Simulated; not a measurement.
These are results of DFT PBE, scalar-relativistic, plane waves, PAW, not measurements. Settings: cutoff 420 eV, Γ-centred meshes spaced at most about 0.3 Å⁻¹, and about 0.25 Å⁻¹ or finer for metals (2π included), Gaussian smearing. Spin is collinear in cells that carry moments; the others ran without spin or lost their moments.

These are static total energies at zero pressure.

Two relaxed structures of VMoS₃:

A. (opposed moments near 1.1 μB on the magnetic atoms; signs in the order of the file + − 0 0 0 0 0 0 0 0)

```xyz
10
Lattice="2.8638 1.6534 5.8129 -2.8638 1.6534 5.8129 0.0000 -3.3069 5.8129" Properties=species:S:1:pos:R:3 pbc="T T T"
V     0.0000    0.0000   11.6315
V     0.0000    0.0000    5.8073
Mo    0.0000    0.0000   14.5440
Mo    0.0000    0.0000    2.8947
S     0.9243    1.6125   10.1935
S    -1.8586   -0.0058   10.1935
S     0.9343   -1.6067   10.1935
S    -0.9243   -1.6125    7.2452
S     1.8586    0.0058    7.2452
S    -0.9343    1.6067    7.2452
```

B. (no moments)

```xyz
10
Lattice="2.8235 1.6302 5.8593 -2.8235 1.6302 5.8593 0.0000 -3.2603 5.8593" Properties=species:S:1:pos:R:3 pbc="T T T"
V     0.0000    0.0000   11.7309
V     0.0000    0.0000    5.8470
Mo    0.0000    0.0000   14.6567
Mo    0.0000    0.0000    2.9211
S     0.9365   -1.5809   10.2947
S     0.9008    1.6014   10.2947
S    -1.8373   -0.0206   10.2947
S    -0.9365    1.5809    7.2832
S    -0.9008   -1.6014    7.2832
S     1.8373    0.0206    7.2832
```

Problem. Which magnetic state is lower, and by how much?

Solution. A is lower, by 13 meV/atom. The two are one arrangement of atoms in two magnetic states, so this is the energy between those states, with the strain that each brings. A has the ilmenite type, space group R-3 (No. 148), 16.5 Å³/atom and no gap on its mesh; B has the ilmenite type, space group R-3 (No. 148), 16.2 Å³/atom and no gap. Both come from invented guesses.

The k mesh leaves some 4 meV/atom of noise in the energy of each metallic cell. No Hubbard U is applied to the 3d shell of V. The magnetic state reached may not be the lowest.
